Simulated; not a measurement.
These are results of DFT PBE, scalar-relativistic, plane waves, PAW, not measurements. All cells share a 420 eV cutoff and Γ-centred k meshes spaced about 0.3 Å⁻¹ or finer (0.25 for metals, 2π included). Collinear spin in cells that started with moments and kept them past the coarse steps, no spin elsewhere.

Temperature and zero-point effects are left out. All come from trial cells, and lower structures may exist.

**Question.** Which of these relaxed structures of TiMoSe3 is the lowest in energy?
A.

```cif
data_structure
_symmetry_space_group_name_H-M 'R-3:H'
_symmetry_Int_Tables_number 148
_cell_length_a 6.3025
_cell_length_b 6.3025
_cell_length_c 17.5705
_cell_angle_alpha 90.000
_cell_angle_beta 90.000
_cell_angle_gamma 120.000
_cell_volume 604.43
loop_
_atom_site_label
_atom_site_type_symbol
_atom_site_symmetry_multiplicity
_atom_site_Wyckoff_symbol
_atom_site_fract_x
_atom_site_fract_y
_atom_site_fract_z
_atom_site_occupancy
Ti1 Ti 6 c 0.66667 0.33333 0.00505 1
Mo1 Mo 6 c 0.00000 0.00000 0.17014 1
Se1 Se 18 f 0.66152 0.98650 0.08391 1
```

B.

```cif
data_structure
_symmetry_space_group_name_H-M 'P-6m2'
_symmetry_Int_Tables_number 187
_cell_length_a 7.6167
_cell_length_b 7.6167
_cell_length_c 3.2010
_cell_angle_alpha 90.000
_cell_angle_beta 90.000
_cell_angle_gamma 120.000
_cell_volume 160.82
loop_
_atom_site_label
_atom_site_type_symbol
_atom_site_symmetry_multiplicity
_atom_site_Wyckoff_symbol
_atom_site_fract_x
_atom_site_fract_y
_atom_site_fract_z
_atom_site_occupancy
Ti1 Ti 1 e 0.66667 0.33333 0.00000 1
Mo1 Mo 1 b 0.00000 0.00000 0.50000 1
Se1 Se 3 j 0.85062 0.14938 0.00000 1
```

C.

```cif
data_structure
_symmetry_space_group_name_H-M 'P3m1'
_symmetry_Int_Tables_number 156
_cell_length_a 3.4176
_cell_length_b 3.4176
_cell_length_c 10.4968
_cell_angle_alpha 90.000
_cell_angle_beta 90.000
_cell_angle_gamma 120.000
_cell_volume 106.18
loop_
_atom_site_label
_atom_site_type_symbol
_atom_site_symmetry_multiplicity
_atom_site_Wyckoff_symbol
_atom_site_fract_x
_atom_site_fract_y
_atom_site_fract_z
_atom_site_occupancy
Ti1 Ti 1 a 0.00000 0.00000 0.49158 1
Mo1 Mo 1 c 0.66667 0.33333 0.13446 1
Se1 Se 1 c 0.66667 0.33333 0.63668 1
Se2 Se 1 b 0.33333 0.66667 0.30651 1
Se3 Se 1 b 0.33333 0.66667 0.98177 1
```

**Answer.** A. It has Ti and Mo ordered on corundum sites, space group R-3 (No. 148); the next, C, with space group P3m1 (No. 156), lies 84 meV/atom higher. Largest moments: A no spin, C 0.9 μB, B 0.1 μB. Counting Se atoms around Mo and Ti (those within 1.25 times the shortest such distance or 1.15 times the sum of covalent radii; a plus sign parts nearer from farther groups), the lowest has Ti 6, Mo 6 and the next has Ti 3+3, Mo 6.

No dispersion correction is applied, so the spacing and binding between layers, chains or molecules are poorly described (P3m1), and this can change margins and order among such cells. Another magnetic order may lie lower. With atoms moved at random, R-3 (by 23 meV/atom) fell into a lower structure. Without a clear test, and held by symmetry: P3m1 and P-6m2.

Some candidate types were left out of the draw beforehand, so a known form may be missing.

Run times: 6 of the runs behind this (PBE cell relaxation; inputs of 5 to 10 atoms) needed 86 s to 13 min of wall time each (median 5 min), on one thread of Intel Xeon at 2.7 GHz. Launch command: `dft run input.yaml --threads 1 --pin off --max-ram 2560MiB --backend cpu --events-out ev --progress --plain --runs-dir out`. The hosts were shared, and the program was a development build.
